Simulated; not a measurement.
# CsCl-type EuCd

Computed with an electronic-structure code (plane waves, PAW, 420 eV cutoff): PBE+U (U_eff = 6 eV on Eu 4f), scalar-relativistic, collinear spin, 8×8×4 k-mesh, Gaussian smearing of 0.05 eV; PAW files: the program's generated set soft_2.

```cif
data_structure
_symmetry_space_group_name_H-M 'P 1'
_symmetry_Int_Tables_number 1
_cell_length_a 3.9859
_cell_length_b 5.6370
_cell_length_c 7.9719
_cell_angle_alpha 45.000
_cell_angle_beta 90.000
_cell_angle_gamma 90.000
_cell_volume 126.66
loop_
_atom_site_label
_atom_site_type_symbol
_atom_site_fract_x
_atom_site_fract_y
_atom_site_fract_z
_atom_site_occupancy
Eu1 Eu 0.00000 0.00000 0.00000 1
Cd1 Cd 0.50000 0.50000 0.00000 1
Eu2 Eu 0.00000 0.00000 0.50000 1
Cd2 Cd 0.50000 0.50000 0.50000 1
```

The start was a prototype's sites filled with these elements, not a measured cell.

Magnetic state: antiferromagnetic, site spin moments Eu 7.03, -7.03 μB.

The cell above was scaled in volume, and shape and atoms were relaxed at each volume within its symmetry. Energies are counted from the cell above.

Cell and atoms are those of this level's equilibrium.

| V (Å³/atom) | ΔE (meV/atom) | P (GPa) | largest moment (μB) |
| --- | --- | --- | --- |
| 29.92 | 9.4 | 1.8 | 7.02 |
| 30.40 | 4.9 | 1.3 | 7.02 |
| 31.03 | ? | ? | ? |
| 31.66 | 0.0 | 0.0 | 7.03 |
| 32.30 | 1.1 | -0.5 | 7.03 |
| 32.93 | 4.1 | -1.0 | 7.03 |
| 33.88 | 11.9 | -1.6 | 7.04 |
| 34.83 | 23.2 | -2.2 | 7.04 |

Question: Fill in the withheld row.

Answer: ΔE (meV/atom): 1.2, P (GPa): 0.6, largest moment (μB): 7.02.

Question: What do the points give for the equilibrium volume, the bulk modulus and its pressure derivative (third-order Birch–Murnaghan)?

Answer: V0 = 31.67 Å³/atom, B0 = 28 GPa, B0′ = 4.5.

B0·V0 = 28.1 GPa × 31.67 Å³ = 5.55 eV/atom sets the scale: near the minimum ΔE ≈ ½ B0 V0 x², with x = V/V0 − 1, and a pressure of 0.28 GPa squeezes the volume by about 1 %. At the ends of the curve: x = −5.5 % predicts 8.5 meV/atom and the run gives 9.4; x = +10.0 % predicts 27.6 meV/atom and the run gives 23.2. The lopsidedness is anharmonic: atoms resist being pushed together more than being pulled apart.

These numbers lack spin–orbit coupling. The run wasn't fully tested for a lower electronic state. Site moments are of spin, integrated over atomic spheres.

Run times: 8 of the runs behind this (inputs of 4 atoms) took 31 s to 1.7 min of wall time each (median 33 s), on 2 threads of Arm Neoverse V2. Launch command: `dft run input.yaml --threads 2 --pin off --max-ram 2662MiB --backend cpu --events-out ev --progress --plain --runs-dir out`. The hosts were shared, and the program was a development build.
